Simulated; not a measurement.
These are results of DFT PBE, scalar-relativistic, plane waves, PAW, not measurements. The screen uses 420 eV, coarse Γ-centred meshes (up to 0.6 Å⁻¹ on the start cell), Gaussian smearing of 0.2 eV, tolerances of 0.08 eV/Å and 0.8 GPa and 16 steps at most, with the symmetry of each start kept. No spin polarisation. Energies are free energies per atom, good to about 0.1 eV/atom between metallic cells, end volumes are rough, and groups of ends are read at 0.1 Å.

Two unrelaxed guesses for Sc2InSb3:

A.

```xyz
6
Lattice="3.3145 -5.7221 0.0000 3.3145 5.7221 0.0000 -0.0234 0.0000 3.8316" Properties=species:S:1:pos:R:3 pbc="T T T"
Sc    3.3145   -1.8769    0.0000
Sc    3.3145    1.8769    0.0000
In    0.0000    0.0000    0.0000
Sb    3.3028    0.0000    1.9158
Sb    1.6456    2.8611    1.9158
Sb    1.6456   -2.8611    1.9158
```

B.

```xyz
6
Lattice="6.1861 0.0000 0.0000 -3.0930 5.3573 0.0000 0.0000 0.0000 4.7620" Properties=species:S:1:pos:R:3 pbc="T T T"
Sc    0.0000    3.5715    0.0000
Sc    3.0930    1.7858    0.0000
In    0.0000    0.0000    0.0000
Sb   -1.5465    2.6786    2.3810
Sb    1.5465    2.6786    2.3810
Sb    3.0930    0.0000    2.3810
```

Question: Which is lower as given, and which after relaxing?

Answer: As given, B is lower by 0.17 eV/atom. Relaxed, both fall into the same structure. A goes from C2/m at 24.2 Å³/atom to P6/mmm at 28.3 Å³/atom and gains 0.23 eV/atom. B goes from P6/mmm at 26.3 Å³/atom to P6/mmm at 28.1 Å³/atom and gains 0.06 eV/atom. The closest pair in A goes from Sc–Sb at 2.68 Å to Sc–Sb at 2.90 Å. The closest pair in B goes from Sc–Sb at 2.98 Å to Sc–Sb at 2.91 Å. At the end, in A: around Sc lie 6 Sb at 2.90 Å, 3 In at 3.90 Å and 3 Sc at 3.90 Å; In is surrounded by 6 Sc at 3.90 Å, 12 Sb at 4.00 Å and 2 In at 4.30 Å; Sb has 4 Sc at 2.90 Å, 4 Sb at 3.37 Å and 4 In at 4.00 Å.

Spin–orbit coupling, which can matter for Sb, is left out.

Of two of the runs behind this (PBE cell relaxation; inputs of 6 atoms), the shorter needed 33 s of wall time and the longer 40 s, on one thread of Arm Neoverse V2. Launch command: `dft run input.yaml --threads 1 --pin off --max-ram 2560MiB --backend cpu --events-out ev --progress --plain --runs-dir out`. The hosts were shared, and the program was a development build.
